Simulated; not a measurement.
²³Na nuclear quadrupole resonance in Na2MoO4 at a changed volume

Cell: an entry of the Crystallography Open Database (COD), relaxed with PBE at fixed cell and then changed (volume scaled by 0.96).

Space group Fd-3m:1 (No. 227); a = 8.9858 Å.

```
site  Wyckoff  site symmetry       x       y       z
  Na      16c           .-3m  0.6250  0.6250  0.1250
  Mo       8b           -43m  0.0000  0.0000  0.5000
   O      32e            .3m  0.8871  0.8871  0.3871
```

One atom of each set is listed; the run and its k-mesh use a cell of 14 atoms with edges of 6.35, 6.35, 6.35 Å.

The numbers come from a DFT calculation (PBE, plane waves and PAW, scalar-relativistic, 420 eV cutoff, Γ-centred 4×4×4 k-points, Fermi–Dirac smearing 0.02 eV).

²³Na: I = 3/2, Q = 104.0 mb (year-2017 value). Static lattice, zero field.

**Question.** Predict the zero-field ²³Na lines of each site.

**Answer.** For I = 3/2 there is one line, ν = (|C_Q|/2)(1 + η²/3)^½.

```csv
site,atoms,V_zz (10²¹ V/m²),C_Q (MHz),η,line frequencies (MHz)
Na,4,1.02,2.56,0.00,1.28
```

An axis of threefold or higher order runs through Na, so V_zz lies along it and η is zero.

At this changed cell the PBE pressure is 8 GPa. The atoms aren't relaxed in the changed cell (largest force 1.0 eV/Å).

Timing: the run behind this (14 atoms in its input) took 9.6 s of wall time on one thread of Arm Neoverse V2. Command: `dft run input.yaml --threads 1 --pin off --max-ram 2560MiB --backend cpu --events-out ev --progress --plain --runs-dir out`. The host was shared, so the time is rough. The program was a development build.
